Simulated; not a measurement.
Computed with an electronic-structure code, DFT PBE, scalar-relativistic, plane waves, PAW. All cells share a 420 eV cutoff and Γ-centred k meshes spaced at most about 0.3 Å⁻¹ (about 0.25 or finer for metals, 2π included). No spin polarisation.

Temperature and zero-point effects are left out.

Compare these two cells of Nb2MoS6, each relaxed at this level.

A.

```cif
data_structure
_symmetry_space_group_name_H-M 'P-3m1'
_symmetry_Int_Tables_number 164
_cell_length_a 3.3295
_cell_length_b 3.3295
_cell_length_c 19.7651
_cell_angle_alpha 90.000
_cell_angle_beta 90.000
_cell_angle_gamma 120.000
_cell_volume 189.75
loop_
_atom_site_label
_atom_site_type_symbol
_atom_site_symmetry_multiplicity
_atom_site_Wyckoff_symbol
_atom_site_fract_x
_atom_site_fract_y
_atom_site_fract_z
_atom_site_occupancy
Nb1 Nb 2 c 0.00000 0.00000 0.33133 1
Mo1 Mo 1 a 0.00000 0.00000 0.00000 1
S1 S 2 d 0.33333 0.66667 0.07647 1
S2 S 2 d 0.33333 0.66667 0.41037 1
S3 S 2 d 0.33333 0.66667 0.74771 1
```

B.

```cif
data_structure
_symmetry_space_group_name_H-M 'P-31m'
_symmetry_Int_Tables_number 162
_cell_length_a 5.7434
_cell_length_b 5.7434
_cell_length_c 6.6704
_cell_angle_alpha 90.000
_cell_angle_beta 90.000
_cell_angle_gamma 120.000
_cell_volume 190.56
loop_
_atom_site_label
_atom_site_type_symbol
_atom_site_symmetry_multiplicity
_atom_site_Wyckoff_symbol
_atom_site_fract_x
_atom_site_fract_y
_atom_site_fract_z
_atom_site_occupancy
Nb1 Nb 2 c 0.66667 0.33333 0.00000 1
Mo1 Mo 1 a 0.00000 0.00000 0.00000 1
S1 S 6 k 0.67038 0.67038 0.23312 1
```

Task: Which placement of the atoms is lower in energy, and by how much?

Result: B is lower, by 11 meV/atom. The two share one framework of sites and differ in which element sits where. A has space group P-3m1 (No. 164), 21.1 Å³/atom and no gap on its mesh; B has space group P-31m (No. 162), 21.2 Å³/atom and no gap. Counting S atoms around Mo and Nb (those within 1.25 times the shortest such distance or 1.15 times the sum of covalent radii, 1.27 where that leaves under three), A and B both have Nb 6, Mo 6. In A, around Nb lie 6 S at 2.48 Å; around Mo lie 6 S at 2.45 Å; S on its first site has 3 Mo at 2.45 Å; 2 more sites not described. In B, around Nb lie 6 S at 2.47 Å, 3 Nb at 3.32 Å and 3 Mo at 3.32 Å; Mo has 6 S at 2.45 Å and 6 Nb at 3.32 Å; around S lie 1 Mo at 2.45 Å and 2 Nb at 2.47 Å. Both come from invented guesses. Shaken at random and relaxed again, A came back. The lowest form computed isn't among them: it has space group C2 (No. 5), 21.7 Å³/atom and lies 103 meV/atom below the best shown.

The k mesh leaves some 4 meV/atom of noise in the energy of each metallic cell. Weakly bound directions are ill-defined at this level, which has no dispersion term (P-3m1, P-31m), and this can change margins and order among such cells. Cells without such a test can be saddle points.
